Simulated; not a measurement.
An input:

```yaml
crystal:
  lattice:
    - [0.0, 2.3678312358, 2.3678312358]
    - [2.3678312358, 0.0, 2.3678312358]
    - [2.3678312358, 2.3678312358, 0.0]
  atoms:
    - { symbol: Sn, position: [0.0, 0.0, 0.0] }
hamiltonian:
  xc: pbesol
  pseudopotentials:
    kind: paw
    paw:
      Sn: "pseudopotentials/Sn.paw"
basis:
  ecutwfc: 420
  fft_grid_basis: typed
kpoints:
  mp_grid: { grid: [19, 19, 19], shift: [0, 0, 0] }
magnetization:
  spin_polarized: false
scf:
  occupations: { method: fermi_dirac, width: 0.1 }
```

Output

```
Warning: the record states the generating functional pbe (its physics header spells it `PBE`), which answers neither for hamiltonian.xc's functional nor for the pbesol family's — results may be inconsistent (PPs are generated against a specific XC)
Engine: dft, aarch64-unknown-linux-gnu
Pseudopotentials: kind: paw
Pseudopotential: Sn, paw, valence charge 14, recommended cutoff 420 eV (normal) 
Functional definition: PBEsol
  exchange = pbesol_x
  correlation = pbesol_c
Crystal: 1 atoms, lattice volume = 26.551 Å³
Basis set: ecut = 420 eV, 531 PW (Γ)
Bands: 11, of which v1, the nominal top of the filled ones, is band 7 counted from 1 (6 counted from 0)
Symmetry: 48 space group operations
Space group: Fm-3m (ITA 225), of the structure as read, at distance tolerance 3.0e-5 Å
k-points: 220 of 6859
Non-local potential: Sn, projectors of the file, l = 0: 2, l = 1: 2, l = 2: 2, l = 3: 2
PAW form: soft (Blöchl's): semilocal exchange-correlation on the pseudo side does not see the compensation charge
PAW frozen core: Sn, regenerated for the run's functional, and the local potential with it (the file was generated under x = pbe(κ = 0.804, μ = 0.2195149727645171), c = pbe(β = 0.06672455060314922))
PAW one-centre angular grid: Sn, 590 points (default); XC on 64 Gauss nodes
Initial density: superposition of atomic densities (neutral atoms: chi_scale 0, normalization atom), corrected by the library's trained network
Initial wavefunctions: pseudopotential atomic-orbital guess
Functional: x = pbesol(κ = 0.804, μ = 0.12345679012345678), c = pbesol(β = 0.046)
SCF iter   1: F=—  HF=-5949.766144 eV  |F-HF|=—  |Δ(HF+E_count)|=         —  Δρ=2.60e-3  dr2=9.47e-4  ethr=1.77e-3  ⟨swp⟩=4.9  Hψ=14318  notcnv=0
SCF iter   2: F=—  HF=-5949.765154 eV  |F-HF|=—  |Δ(HF+E_count)|=   9.90e-4  Δρ=1.45e-3  dr2=3.17e-4  ethr=6.77e-6  ⟨swp⟩=1.8  Hψ=4351  notcnv=0
SCF iter   3: F=—  HF=-5949.765048 eV  |F-HF|=—  |Δ(HF+E_count)|=   1.05e-4  Δρ=4.84e-4  dr2=4.71e-5  ethr=2.26e-6  ⟨swp⟩=2.0  Hψ=3922  notcnv=0
SCF iter   4: F=—  HF=-5949.765006 eV  |F-HF|=—  |Δ(HF+E_count)|=   4.20e-5  Δρ=8.19e-5  dr2=1.32e-6  ethr=3.36e-7  ⟨swp⟩=2.0  Hψ=3908  notcnv=0
iter 5 did not close the SCF: its close was put off for the readings that it lacked (scf_convergence_deferred on its scf_iter line)
SCF iter   5: F=-5949.765005 eV  HF=-5949.765005 eV  |F-HF|=1.85e-10  |Δ(HF+E_count)|=   1.42e-6  Δρ=3.60e-6  dr2=3.18e-9  ethr=9.46e-9  ⟨swp⟩=2.0  Hψ=3925  notcnv=0
SCF iter   6: F=-5949.765005 eV  HF=-5949.765005 eV  |F-HF|=4.70e-9  |Δ(HF+E_count)|=   2.94e-9  Δρ=3.82e-6  dr2=3.32e-9  ethr=2.27e-11  ⟨swp⟩=1.0  Hψ=7258  notcnv=0
SCF 1 converged in 6 iterations: F = -5949.765005 eV  dr2 = 3.32e-9
SCF converged after 6 iterations
Free energy (F): -5949.765005 eV
Harris-Foulkes:  -5949.765005 eV  (|F-HF|=4.70e-9)
Internal energy: -5949.748798 eV  (E = F + TS)
E sigma→0 (E₀):  -5949.756902 eV
Entropy (-TS):   -0.016207 eV (-16.207 meV/atom)
Fermi energy:    11.123933 eV
--- Per-component energies (eV) ---
  E_band       = -77.422252
  E_kinetic    = 186.661731
  E_local      = -808.882834  (includes V_loc(G=0)·N_el)
  E_nonlocal   = -30.915329
  E_hartree    = 512.525987
  E_xc         = -379.903608
  E_vxc        = -97.580021  (∫ρ·V_xc dr)
  E_paw        = -4063.290867  (= ΣΔE_a)
  E_vpaw       = -351.760402  (= ΣTr[D̂ρ^β])
  E_aug_tail   = -0.000000  (compensation charges beyond the density's cutoff)
  E_ewald      = -1366.228718
  E_core_change = 0.284840  (= ΣΔE_core)
  E_smearing   = -0.016207  (= −TS)
  E_closure    = -0.000000  (closes the sum)
  Σ components = -5949.765005   (vs F -5949.765005, Δ=0.00e0)
```

Command:

```sh
dft run input.yaml --threads 2 --pin off --max-ram 5120MiB --backend cpu --events-out ev --progress --plain --runs-dir out
```

On 2 threads of Arm Neoverse V1 (shared host) this took about 1.6 s of wall time and 3.1 s of CPU time.
